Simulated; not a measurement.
All numbers below come from an electronic-structure code, DFT PBE, scalar-relativistic, plane waves, PAW. All cells share a 420 eV cutoff and Γ-centred k meshes spaced about 0.3 Å⁻¹ or finer (0.25 for metals, 2π included). No spin polarisation.

Relaxed structures of SiO, with energies over the first row. Coordination counts O atoms around Si (those within 1.25 times the shortest such distance or 1.15 times the sum of covalent radii; the shortest distance is added where it exceeds 1.18 times the sum of covalent radii; a slash parts the counts of unlike sites).

```
#  form                sites  V (Å³/atom)         coordination  ΔE (meV/atom)
1  Imma          Si 4e; O 4b         17.3                 Si 2              0
2   P-4  Si 1a, 2g, 1d; O 4h         16.0  Si 2/4/4 from 3.0 Å             74
```

A further structure, relaxed alike:

```
CELL_PARAMETERS angstrom
8.31227 0.00000 0.00000
0.00000 2.59601 0.00000
0.00000 0.00000 4.56338
ATOMIC_POSITIONS crystal
Si 0.62566 0.25000 0.55509
Si 0.87434 0.75000 0.05509
Si 0.12566 0.25000 0.94491
Si 0.37434 0.75000 0.44491
O 0.76988 0.25000 0.86194
O 0.73012 0.75000 0.36195
O 0.26988 0.25000 0.63806
O 0.23012 0.75000 0.13806
```

Q: Place it among the others.

A: It is the highest, 436 meV/atom above row 1, with space group Pnma (No. 62) and 12.3 Å³/atom. Counting O atoms around Si, this cell has Si 3 and row 1 has Si 2. This cell and row 1 both hold Si–Si chains. Si has 3 O at 1.79–1.84 Å and 4 Si at 2.51–2.60 Å; around O lie 3 Si at 1.79–1.84 Å.

Kohn–Sham gaps at this level usually fall short of measured ones. Row 1 has imaginary phonons (to 158i cm⁻¹), so it is a saddle point at this level. A kick in its own cell came back all the same. With atoms moved at random, row 2 came back. The further cell had no clear such test and can be a saddle point. Bands overlap only slightly here, and a semilocal functional can close a small real gap.

Wall-clock times, where recorded: PBE cell relaxation (3 runs, 4 to 8 atoms), 76 s to 7.4 min each on one thread; PBE phonon run, 8.5 min on 3 threads. They ran on Arm Neoverse V2. Launch command of the longest: `dft run input.yaml --threads 3 --pin off --max-ram 7680MiB --backend cpu --events-out ev --progress --plain --runs-dir out`. The times give a sense of scale, and aren't a controlled comparison. The hosts were shared with other jobs. The program was a development build.
